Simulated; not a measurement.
All numbers below come from an electronic-structure code, DFT PBE, scalar-relativistic, plane waves, PAW. Settings: cutoff 420 eV, Γ-centred meshes spaced at most about 0.3 Å⁻¹, and about 0.25 Å⁻¹ or finer for metals (2π included), Gaussian smearing. No spin polarisation in the final relaxations.

All energies are static (0 K, no zero-point motion). All come from trial cells, and lower structures may exist.

Question: Order these relaxed structures of Al3BSb4 by energy, lowest first, with the energy over the lowest of them.
1. Space group P-4m2 (No. 115), tetragonal, a = 4.209 Å, c = 12.208 Å. Around Al on a site of symmetry 2mm lie 4 Sb at 2.65–2.66 Å; Al on a site of symmetry -4m2 is surrounded by 4 Sb at 2.66 Å; B is surrounded by 4 Sb at 2.44 Å; around Sb on its first site lie 4 Al at 2.65–2.66 Å; 1 more site not described.
2. Space group I-42m (No. 121), tetragonal, a = 6.003 Å, c = 11.910 Å. Al on a site of symmetry -4 is surrounded by 4 Sb at 2.67 Å; Al on a site of symmetry -42m has 4 Sb at 2.73 Å; B is surrounded by 4 Sb at 2.33 Å; Sb is surrounded by 1 B at 2.33 Å and 3 Al at 2.67–2.73 Å.
3. Space group P-43m (No. 215), cubic, a = 5.997 Å. Around Al lie 4 Sb at 2.68 Å; B has 4 Sb at 2.38 Å; Sb has 1 B at 2.38 Å and 3 Al at 2.68 Å.
4. Space group P3m1 (No. 156), trigonal, a = 4.220 Å, c = 14.104 Å. Al on its first site is surrounded by 4 Sb at 2.64–2.68 Å; Al on its second site is surrounded by 4 Sb at 2.63–2.71 Å; B is surrounded by 1 Sb at 2.32 Å and 3 Sb at 2.54 Å; Sb on its first site is surrounded by 4 Al at 2.63–2.68 Å; 4 more sites not described.

Answer: 2 (0 meV/atom), 3 (37 meV/atom), 1 (51 meV/atom), 4 (74 meV/atom). Forms: 2 Al and B ordered on zinc blende sites, I-42m; 3 Al and B ordered on zinc blende sites, P-43m; 1 Al and B ordered on zinc blende sites, P-4m2; 4 Al and B ordered on wurtzite sites, P3m1. Counting Sb atoms around Al and B (those within 1.25 times the shortest such distance or 1.15 times the sum of covalent radii; a plus sign parts nearer from farther groups): cell 2 has Al 4, B 4; cell 3 has Al 4, B 4; cell 1 has Al 4, B 4; cell 4 has Al 4, B 1+3. Even the lowest lies +0.04 eV/atom against the elements.

Spin–orbit coupling, which can matter for Sb, is left out. Cells relaxed within their symmetry can be saddle points. Some candidate types were left out of the draw beforehand, so a known form may be missing.

Run times: 4 of the runs behind this (PBE cell relaxation; inputs of 8 atoms) needed 64 s to 3.7 min of wall time each, on one thread of Intel Xeon Platinum 8488C (Sapphire Rapids). Launch command: `dft run input.yaml --threads 1 --pin off --max-ram 2560MiB --backend cpu --events-out ev --progress --plain --runs-dir out`. The hosts were shared, and the program was a development build.
